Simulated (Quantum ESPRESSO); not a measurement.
The system is CuO.

```
Cu O
1.0
     2.83633    0.00000    0.00000
    -1.41816    2.45633    0.00000
     0.00000    0.00000    2.76811
Cu O
1 1
Direct
  0.00000 0.00000 0.00000
  0.66667 0.33333 0.50000
```

Measurements of this composition are mostly on another form, of space group No. 15.

Program: Quantum ESPRESSO 7.5. Alike in all runs: task projected density of states; level LDA+U; potentials or basis SSSP 1.3 efficiency PBE; no spin polarisation; cell as given; k mesh 11 × 11 × 10; cutoff (eV) 748; smearing fermi-dirac 0.05 eV.

Question: Order these runs on this cell by their pressure, lowest first.
A. U Cu d U = 1 eV
B. U Cu d U = 6 eV
C. U Cu d U = 3 eV
D. U Cu d U = 8 eV

Answer: A (-15.8 GPa), C (-14.1 GPa), B (-11.2 GPa), D (-8.9 GPa).

Caveats: the potentials were made for another functional, which shifts forces and pressure; an odd number of electrons without spin polarisation forces a metal; a magnetic or distorted state may lie lower; the run has no spin polarisation; U without spin polarisation on a metal has little footing.

Time and hardware: 4 timed runs behind this (inputs of 2 atoms) needed 62 to 64 s of wall time each, on one thread of Intel Xeon Platinum 8259CL (Skylake/Cascade Lake). The hosts were shared with other jobs, which can slow a run.
